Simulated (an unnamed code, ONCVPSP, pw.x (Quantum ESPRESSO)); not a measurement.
**From atom to crystal: ONCV potential for Zr**

Zr, optimised norm-conserving Vanderbilt (ONCV), made with ONCVPSP 4.0.1.1 (patched build) (PBE, scalar-relativistic). Core [Kr], reference 4d2 5s2. Waves: 5s: rc 3.15 bohr, ncon 4, nbas 9, qcut 1.7 1/bohr, 3 projectors, debl 1 Ha; p scattering state at 0.22 Ha: rc 3.35 bohr, ncon 3, nbas 7, qcut 2.9 1/bohr, 2 projectors, debl 3.5 Ha; 4d: rc 2.25 bohr, ncon 3, nbas 8, qcut 6.8 1/bohr, 3 projectors, debl 3.1 Ha. Local part: polynomial inside 1.75 bohr (lpopt 5, dvloc0 -1 Ha). Core correction: none.

In the p channel the program set the typed energies aside and used 0.050, 3.550 Ha.

Atomic tests: cutoffs needed: 14 Ha and 21 Ha (the cutoffs (Ha) at which the residual kinetic energy of the hardest occupied pseudo-wave falls to 1 and 0.1 mHa per electron); ghost test: no bound ghost flagged; GHOST(+) flagged for s at 11.1 eV, p at 68.3 eV; largest excitation error: +313 meV (all-electron minus pseudo) for 4d1 5s0, out of 4 test configurations.

Crystal test: bcc Zr in pw.x 7.5, no spin, 13³ k-points, Fermi–Dirac smearing 0.01 Ry, cutoffs 50/200 Ry. The reference is all-electron LAPW (unnamed code) with the same functional, mesh and smearing; V0 and B0 come from Birch–Murnaghan fits to the pressures at five volumes. Errors are pseudo minus all-electron; Δ is the rms difference of the E(V) curves that follow from these fits, minima aligned, over ±6 % about the mean V0. Mesh and smearing are coarse, so the numbers serve the comparison and aren't converged zero-temperature values; the lattice is a test structure that the element need not adopt.

```
V (Å³/atom)  P all-electron (GPa)  P pseudo (GPa)
     21.920                  4.41            2.98
     22.497                  1.91            0.71
     23.074                 -0.34           -1.34
     23.651                 -2.37           -3.21
     24.228                 -4.19           -4.89
```

All-electron: a0 = 3.582 Å (V0 = 22.98 Å³/atom), B0 = 86.4 GPa.

Pseudopotential: mean pressure error (GPa): -1.04; a0 (Å): 3.567; a0 error (%): -0.43; B0 error (%): -5.0; Δ (meV/atom): 5.5. The largest radius (3.35 bohr) exceeds half the bond length (2.93 bohr), so the spheres overlap, which is one possible source of error among others. The generator flags a localised state at positive energy (s at 11 eV).

Question: At the middle volume, how do free energy and pressure move when the wave cutoff is lowered (ecutrho kept at four times it)?

Answer:

```csv
cutoff (Ry),shift of F (meV/atom),shift of P (GPa)
22,+239.2,-6.04
30,+26.9,-0.85
40,+5.3,-0.12
```

The run at the middle volume (84 k-points, 7 iterations) took about 7 s on one core of a shared host (AMD EPYC 9R45 96-Core Processor, 96 threads, 376 GiB, load 78).
